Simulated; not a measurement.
# CaSnO3 (perovskite): exact exchange against the cheap answer

An exercise on one series of results from a longer session: the logs are not shown, and one member is left open.

Method: DFT at several levels, plane waves, PAW.

**Starting point**

Symmetry: Pm-3m, No. 221, cubic system. The conventional cell has a = 3.945 Å, b = 3.945 Å, c = 3.945 Å, α = 90.00°, β = 90.00°, γ = 90.00°. Around Ca (site symmetry m-3m) lie 12 O at 2.79 Å. Sn (site symmetry m-3m) is surrounded by 6 O at 1.97 Å. O (site symmetry 4/mmm) has 2 Sn at 1.97 Å and 4 Ca at 2.79 Å in its first shell of neighbours.

As a file:

```cif
data_structure
_symmetry_space_group_name_H-M 'P 1'
_symmetry_Int_Tables_number 1
_cell_length_a 3.9450
_cell_length_b 3.9450
_cell_length_c 3.9450
_cell_angle_alpha 90.000
_cell_angle_beta 90.000
_cell_angle_gamma 90.000
_cell_volume 61.40
loop_
_atom_site_label
_atom_site_type_symbol
_atom_site_fract_x
_atom_site_fract_y
_atom_site_fract_z
_atom_site_occupancy
Ca1 Ca 0.00000 0.00000 0.00000 1
Sn1 Sn 0.50000 0.50000 0.50000 1
O1 O 0.00000 0.50000 0.50000 1
O2 O 0.50000 0.50000 0.00000 1
O3 O 0.50000 0.00000 0.50000 1
```

At PBE, an earlier run found 16.07 GPa for this cell of 12.279 Å³/atom (6×6×6 mesh), gap on the mesh 2.59 eV. The cell is compressed at this level.

All runs below keep this geometry.

Levels to run, all on a 4×4×4 mesh: PBE; PBE0 form (fraction 1/ε∞); Hartree–Fock; HSE06 form (screening 0.6 Å⁻¹). Hardware: 4 threads of Arm Neoverse V1, shared host.

Set-up of the first run:

input.yaml

```yaml
crystal:
  lattice:
    - [3.944997138, 0.0, 0.0]
    - [0.0, 3.944997138, 0.0]
    - [0.0, 0.0, 3.944997138]
  atoms:
    - { symbol: Ca, position: [0.0, 0.0, 0.0] }
    - { symbol: Sn, position: [0.5, 0.5, 0.5] }
    - { symbol: O, position: [0.0, 0.5, 0.5] }
    - { symbol: O, position: [0.5, 0.5, 0.0] }
    - { symbol: O, position: [0.5, 0.0, 0.5] }
basis:
  ecutwfc: 420
  ecutrho_ratio: 4
kpoints:
  mp_grid: { grid: [4, 4, 4] }
hamiltonian:
  xc: pbe
scf:
  occupations: { method: gaussian, width: 0.05 }
output:
  forces: true
  stress: true
  eigenvalues: true
  populations: true
  write_density: true
  write_potential: true
  elf: true
  volumetric_format: npy
```

Command:

```sh
dft run input.yaml --threads 4 --pin off --max-ram 8192MiB --backend cpu --events-out ev --progress --plain --runs-dir out
```

Steps of the session up to this table: PBE; PBE0 form (fraction 1/ε∞); Hartree–Fock; HSE06 form (screening 0.6 Å⁻¹).

One table of the session follows, with a row left open; its other results are not shown here.

It belongs to the step «The sweep». 

```
                         level  gap on the mesh (eV)  pressure (GPa)
                           PBE                  2.59            16.1
     PBE0 form (fraction 1/ε∞)                  5.07            10.0
                  Hartree–Fock                 13.57             9.4
HSE06 form (screening 0.6 Å⁻¹)                     ?               ?
```

Q: Estimate the row for HSE06 form (screening 0.6 Å⁻¹) from the others.

As computed: gap on the mesh (eV): 3.49; pressure (GPa): 11.3. In the column «gap on the mesh (eV)» it lies between PBE (2.59) and PBE0 form (fraction 1/ε∞) (5.07).

Against 2.59 eV at PBE, the runs with exact exchange give 3.49 (HSE06 form (screening 0.6 Å⁻¹)) to 13.57 eV (Hartree–Fock). Gaps are over this coarse mesh alone, and total energies of different levels can't be compared. The program warned that the SCF threshold is loose for the stress of this hybrid run.

To keep in mind: Warnings in the runs' records: stress scf threshold loose, stress exchange threshold loose.

Run times: 5 timed runs behind this (inputs of 5 atoms) took 0.68 to 17 s of wall time each (median 11 s), on 4 threads of Arm Neoverse V1. Of these: PBE single point (2 runs), 0.68 to 0.78 s each; Hartree-Fock single point, 14 s. The times give a sense of scale, and aren't a controlled comparison. The machines were shared, and the program was a development build.
